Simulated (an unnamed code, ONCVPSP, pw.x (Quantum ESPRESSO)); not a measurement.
pw.x on fcc O: one setting changed

Potential: optimised norm-conserving Vanderbilt (ONCV), ONCVPSP 4.0.1.1 (patched build), LDA (Perdew-Wang 92); core [He], reference 2s2 2p4; waves: 2s: rc 0.70 bohr, ncon 3, nbas 7, qcut 13.7 1/bohr, 1 projector; 2p: rc 2.00 bohr, ncon 4, nbas 7, qcut 7.8 1/bohr, 1 projector; d scattering state at 0.17 Ha: rc 2.15 bohr, ncon 4, nbas 8, qcut 5 1/bohr, 2 projectors, debl 0.8 Ha; local part: polynomial inside 0.55 bohr (lpopt 5, dvloc0 2 Ha); core correction: polynomial model core, fcfact 0.65.

The reference run (k-mesh 18³, cutoffs 130/520 Ry, Fermi–Dirac 0.01 Ry, mixing_beta 0.4, conv_thr 1e-9, no spin) gives 3.37 GPa at 7.213 Å³/atom, where all-electron LAPW gives 0.50 GPa. This run, with its own iteration cap, changes k-mesh points per axis to 1, a wrong or extreme entry chosen on purpose.

```
&control
  calculation='scf', prefix='x', pseudo_dir='./', outdir='./tmp', tstress=.true., disk_io='none'
/
&system
  ibrav=0, nat=1, ntyp=1, ecutwfc=130, ecutrho=520, nbnd=10,
  occupations='smearing', smearing='fd', degauss=0.01
/
&electrons
  conv_thr=1e-09, mixing_beta=0.4, electron_maxstep=70
/
ATOMIC_SPECIES
O 1.0 O.UPF
CELL_PARAMETERS angstrom
  0.00000000 1.53354072 1.53354072
  1.53354072 0.00000000 1.53354072
  1.53354072 1.53354072 0.00000000
ATOMIC_POSITIONS crystal
O 0.0000 0.0000 0.0000
K_POINTS automatic
1 1 1 0 0 0
```

```bash
pw.x < O.scf.in > O.scf.out
```

Q: How does the run end?

A: It converges in 7 iterations; the free energy moves by +11.45 eV/atom and the pressure by +275.65 GPa. The result is not a property of the crystal.

```
Message from routine setup:
     using ibrav=0 with symmetry is DISCOURAGED, use correct ibrav instead
     lattice parameter (alat)  =       4.0984  a.u.
     unit-cell volume          =      48.6757 (a.u.)^3
     number of electrons       =         6.00
     number of Kohn-Sham states=           10
     kinetic-energy cutoff     =     130.0000  Ry
     charge density cutoff     =     520.0000  Ry
     scf convergence threshold =      1.0E-09
     Exchange-correlation= SLA  PW   NOGX NOGC
     number of k points=     1  Fermi-Dirac smearing, width (Ry)=  0.0100
     iteration #  1     ecut=   130.00 Ry     beta= 0.40
     total energy              =     -32.06749464 Ry
     estimated scf accuracy    <       0.10252894 Ry
     iteration #  2     ecut=   130.00 Ry     beta= 0.40
     total energy              =     -32.06060867 Ry
     estimated scf accuracy    <       0.02043898 Ry
     iteration #  3     ecut=   130.00 Ry     beta= 0.40
     total energy              =     -32.06359806 Ry
     estimated scf accuracy    <       0.00026854 Ry
     iteration #  4     ecut=   130.00 Ry     beta= 0.40
     total energy              =     -32.06360467 Ry
     estimated scf accuracy    <       0.00001228 Ry
     iteration #  5     ecut=   130.00 Ry     beta= 0.40
     total energy              =     -32.06360487 Ry
     estimated scf accuracy    <       0.00000009 Ry
     iteration #  6     ecut=   130.00 Ry     beta= 0.40
     total energy              =     -32.06360488 Ry
     estimated scf accuracy    <       0.00000001 Ry
     iteration #  7     ecut=   130.00 Ry     beta= 0.40
     the Fermi energy is    11.2189 ev
!    total energy              =     -32.06360488 Ry
     estimated scf accuracy    <          6.1E-11 Ry
     smearing contrib. (-TS)   =      -0.03819085 Ry
     The total energy is F=E-TS. E is the sum of the following terms:
     one-electron contribution =       0.40438097 Ry
     hartree contribution      =       4.92799781 Ry
     xc contribution           =      -8.88011310 Ry
     ewald contribution        =     -28.47767971 Ry
     convergence has been achieved in   7 iterations
          total   stress  (Ry/bohr**3)                   (kbar)     P=     2790.15
     Message from routine punch:
     Nothing written, as per user request (disk_io='none')
```

The run took about 0.7 s on one core of a shared host (Neoverse-N1, 64 threads, 124 GiB, load 53).

Quantum ESPRESSO was version 7.5.
